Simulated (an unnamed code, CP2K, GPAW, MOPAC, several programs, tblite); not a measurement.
What each method gives for MgCd3Te4 (ordering on zincblende)

MgCd3Te4, ordered on the zincblende lattice (P-43m) with 8 atoms a cell, relaxed with r2SCAN in the unnamed code, was computed with several methods. It is cubic, P-43m (No. 215); conventional cell a = 6.534 Å, 34.88 Å³ an atom. Mg has 4 Te at 2.80 Å; Te has 1 Mg at 2.80 Å and 3 Cd at 2.84 Å; Cd has 4 Te at 2.84 Å. Spin-unpolarised throughout. Whether this structure exists isn't addressed.

```yaml
crystal:
  lattice:
    - [6.53440, 0.00000, 0.00000]
    - [0.00000, 6.53440, 0.00000]
    - [0.00000, 0.00000, 6.53440]
  atoms:
    - { symbol: Mg, position: [0.00000, 0.00000, 0.00000] }
    - { symbol: Te, position: [0.24735, 0.24735, 0.24735] }
    - { symbol: Cd, position: [0.50000, 0.50000, 0.00000] }
    - { symbol: Te, position: [0.75265, 0.75265, 0.24735] }
    - { symbol: Cd, position: [0.50000, 0.00000, 0.50000] }
    - { symbol: Te, position: [0.75265, 0.24735, 0.75265] }
    - { symbol: Cd, position: [0.00000, 0.50000, 0.50000] }
    - { symbol: Te, position: [0.24735, 0.75265, 0.75265] }
```

Gaps and times are for a single point on this cell; volume and bulk modulus come from each method's own relaxation or energy curve at fixed shape, which is too stiff where a cell has free coordinates or axes. Times are rough, from shared hosts (Arm Neoverse V2), and each method has its own mesh and cell size. A dagger marks a closed or tiny gap in a crystal that DFT finds insulating: a failure of the method or a wrong SCF state. A double dagger marks a value from a curve with shape and coordinates held. PM6 (MOPAC): levels, charges or heat of formation failed a check of plausibility, so no values are given. PM6 (MOPAC), PM7 (MOPAC), GFN1-xTB (tblite), GFN2-xTB (tblite) treat a cluster of cells at its zone centre, which samples few k points: where these miss a band edge, the gap comes out too large for that reason alone. Gaps from k meshes are read at a limited set of points (mesh, symmetry points, PBE's band edges), so each method's own least gap may be somewhat smaller. xTB and the PM methods were fitted mostly to molecules, and can miss a solid's gap by electronvolts. Minimal bases can be far off for gaps. GLLB-SC's gap includes the derivative discontinuity. d marks a direct gap, i an indirect one (no mark: not told apart), a dash a value that wasn't computed or didn't pass its checks.

| method | kind | gap (eV) | own volume (Å³/atom) | bulk modulus (GPa) | atoms computed | processor time |
| --- | --- | --- | --- | --- | --- | --- |
| PM6 (MOPAC) | semi-empirical | – | – | – | 64 | – |
| PM7 (MOPAC) | semi-empirical | 6.18 | – | – | 64 | – |
| GFN1-xTB (tblite) | tight binding | 0.12† | 34.80‡ | 39‡ | 64 | – |
| GFN2-xTB (tblite) | tight binding | 1.96 | 36.19‡ | 32‡ | 64 | – |
| light PBE (260 eV, its own mesh) | light plane-wave | 1.05 d | – | – | 8 | 6 s |
| PBE | semilocal | 1.09 d | 35.79 | 35‡ | 8 | 26 s |
| PBE/SZV (CP2K) | small basis | 1.18 d | 37.81‡ | 34‡ | 8 | – |
| PBE/DZVP (CP2K) | small basis | 1.08 d | 36.44‡ | 34‡ | 8 | – |
| r2SCAN | semilocal | 1.61 d | 34.88 | 40‡ | 8 | 47 s |
| GLLB-SC (GPAW) | model potential | 2.02 | – | – | 8 | – |

Against r2SCAN (1.61 eV) and with closed or daggered gaps left aside, the nearest gap at the points sampled is that of GFN2-xTB (tblite) (+0.35 eV) and the farthest that of PM7 (MOPAC) (+4.57 eV). r2SCAN is only a yardstick of convenience: semilocal gaps usually lie below measured ones, which GLLB-SC and hybrids aim to mend.

Volumes against r2SCAN's: PBE +2.6 %.

Spin-orbit coupling is left out, which matters wherever the heavy atoms make up the band edges.
